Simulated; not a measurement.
## Equation of state of hafnium, fcc

The calculation used an electronic-structure code, DFT, BLYP, plane waves (420 eV) with PAW, scalar-relativistic. The PAW files were generated under PBE, with cores re-solved for the functional.

The cell is scaled uniformly from the relaxed one, with fractional coordinates and shape fixed. Energies are extrapolated to zero smearing, pressures are those at the given smearing. Magnetic state: spin not included.

```tsv
V (Å³/atom)	E − E₀ (meV/atom)	P (GPa)
20.390	118.9	15.52
21.317	48.8	9.38
22.244	11.0	4.29
23.171	0.0	0.04
24.098	11.4	-3.51
25.024	41.5	-6.48
25.951	87.3	-8.97
```

Question: Fit a third-order Birch-Murnaghan equation.

Answer: V₀ = 23.13 Å³/atom, B₀ = 97 GPa, B₀′ = 3.5.

Time and hardware: 7 timed runs behind this (BLYP equation of state) needed 1.1 to 1.6 s of wall time each (median 1.2 s), on 2 threads (processor not recorded). The program was a development build.
